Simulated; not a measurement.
The calculation used DFT PBE, scalar-relativistic, plane waves, PAW. Settings: cutoff 420 eV, Γ-centred meshes spaced at most about 0.3 Å⁻¹, and about 0.25 Å⁻¹ or finer for metals (2π included), Gaussian smearing. No spin polarisation.

These are static total energies at zero pressure.

Compare these two cells of ScH₅, each relaxed at this level.

1.

Space group P6/mmm (No. 191). a = 3.350 Å, b = 3.350 Å, c = 3.873 Å, α = 90.00°, β = 90.00°, γ = 120.00°
```json
{"atom": "Sc", "site": "1a", "symmetry": "6/mmm", "x": "0.0000", "y": "0.0000", "z": "0.0000"}
{"atom": "H", "site": "3g", "symmetry": "mmm", "x": "0.5000", "y": "0.0000", "z": "0.5000"}
{"atom": "H", "site": "2c", "symmetry": "-6m2", "x": "0.3333", "y": "0.6667", "z": "0.0000"}
```

2.

Space group P-43m (No. 215). a = 3.627 Å, b = 3.627 Å, c = 3.627 Å, α = 90.00°, β = 90.00°, γ = 90.00°
```json
{"atom": "Sc", "site": "1b", "symmetry": "-43m", "x": "0.5000", "y": "0.5000", "z": "0.5000"}
{"atom": "H", "site": "4e", "symmetry": ".3m", "x": "0.1983", "y": "0.1983", "z": "0.1983"}
{"atom": "H", "site": "1a", "symmetry": "-43m", "x": "0.0000", "y": "0.0000", "z": "0.0000"}
```

Problem. Which would you expect to be lower, and how large is the difference?

Solution. Cell 1 is lower, by 31 meV/atom. Cell 1 has space group P6/mmm (No. 191), 6.3 Å³/atom and no gap on its mesh; cell 2 has space group P-43m (No. 215), 8.0 Å³/atom and a gap of 1.14 eV. Counting H atoms around Sc (those within 1.25 times the shortest such distance or 1.15 times the sum of covalent radii, 1.27 where that leaves under three), cell 1 has Sc 6 and cell 2 has Sc 4. The denser one is the lower, and pressure would at first widen the difference. Even the lower one lies +0.32 eV/atom against the reference forms of the elements (uncorrected), so neither is stable at this level. Both come from invented guesses. The lowest form computed isn't among them: it has space group P6/mmm (No. 191), 6.6 Å³/atom and lies 258 meV/atom below the best shown.

Kohn–Sham gaps at this level usually fall short of measured ones. With hydrogen, zero-point motion can shift such differences by 10 meV/atom or more. Cells relaxed within their symmetry can be saddle points. Some structure types and database cells were kept out of the candidates from the start, so a known form may be missing.
